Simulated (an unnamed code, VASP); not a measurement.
One calculation of HfS2, two programs

```
CELL_PARAMETERS angstrom
3.61836 0.00000 0.00000
-1.80918 3.13359 0.00000
0.00000 0.00000 32.00000
ATOMIC_POSITIONS crystal
Hf 0.00000 0.00000 0.50000
S 0.33333 0.66667 0.54548
S 0.66667 0.33333 0.45452
```

The cell was built by a generator and needn't be a form met in nature.

Alike in both runs: functional PBE; dispersion D3(BJ); k mesh 9 × 9 × 1; occupations gaussian, width 0.02 eV; no spin polarisation.

The unnamed code relaxed the structure, and its values are those at the end. VASP's run is a single point on that final structure, the one shown.

```csv
,VASP,unnamed code
version,VASP 6.6.1,unnamed code
potentials or method,"VASP PAW PBE potentials, release 64 (Hf_pv, S)","scalar-relativistic, plane waves, PAW"
plane-wave cutoff (eV),520,420
valence electrons in the cell,22,38
```

```tsv
	VASP	unnamed code	unnamed code less VASP
gap on the k mesh at the Fermi level (eV)	1.25	1.23	-0.015
least direct gap on the mesh (eV)	2.08	2.06	-0.020
rms of the force components (eV/Å)	0.032	0.001	-0.0313
```

With one functional, cell and mesh, what is left measures potentials, basis and numerics. The two sets of potentials don't hold the same shells in valence.

Caveats: spin-orbit coupling is left out, which moves the levels of the heavy elements. As with any semilocal functional, this PBE gap is likely too small.
